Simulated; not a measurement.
**RaF2 (CdI2 type): a single-point run**

Aim: a sound single-point run of RaF2 (CdI2 type). The structure is shown as the input types it.

Computed with an electronic-structure code (DFT PBEsol, scalar-relativistic, plane waves, PAW, unless a step's input says otherwise).

## (1) The starting structure

Symmetry: P-3m1, No. 164, trigonal system. The conventional cell has a = 4.295 Å, b = 4.295 Å, c = 6.739 Å, α = 90.00°, β = 90.00°, γ = 120.00°. Ra (site symmetry -3m) has 6 F at 2.66 Å as nearest neighbours. F (site symmetry 3m) is surrounded by 3 Ra at 2.66 Å.

Structure file:

```
CELL_PARAMETERS angstrom
4.29458 0.00000 0.00000
-2.14729 3.71922 0.00000
0.00000 0.00000 6.73948
ATOMIC_POSITIONS crystal
Ra 0.00000 0.00000 0.00000
F 0.33333 0.66667 0.14298
F 0.66667 0.33333 0.85702
```

## (2) Running it

input.yaml

```yaml
crystal:
  lattice:
    - [4.294582978957, 0.0, 0.0]
    - [-2.147291489479, 3.719217958437, 0.0]
    - [0.0, 0.0, 6.7394815637]
  atoms:
    - { symbol: Ra, position: [0.0, 0.0, 0.0] }
    - { symbol: F, position: [0.3333333333333, 0.6666666666667, 0.1429806525] }
    - { symbol: F, position: [0.6666666666667, 0.3333333333333, 0.8570193475] }
basis:
  ecutwfc: "120 eV"
  ecutrho_ratio: 5
kpoints:
  mp_grid: { grid: [6, 6, 4] }
hamiltonian:
  xc: pbesol
scf:
  occupations: { method: gaussian, width: 0.05 }
  max_iter: 80
output:
  forces: true
  stress: true
```

Run with:

```bash
dft run input.yaml --threads 4 --pin off --max-ram 4096MiB --backend cpu --events-out ev --progress --plain --runs-dir out
```

What happens when this is run?

This run ends as converged, with warnings (cutoff below recommended). Its log warns: «basis.ecutwfc = 120 eV is below the records' recommended 540 eV ...»

In the input, basis.ecutwfc is 120 eV. The basis cutoff is far too low: the plane waves can't represent the orbitals near the cores. The potentials' recommended cutoff is 540 eV.

Run again and compare: set basis.ecutwfc to 600.

Run times: of two timed runs behind this (inputs of 3 atoms), the shorter needed 0.69 s of wall time and the longer 15 s, on 4 threads of Arm Neoverse N1. Of these: PBEsol single point, 15 s. The hosts were shared, and the program was a development build.
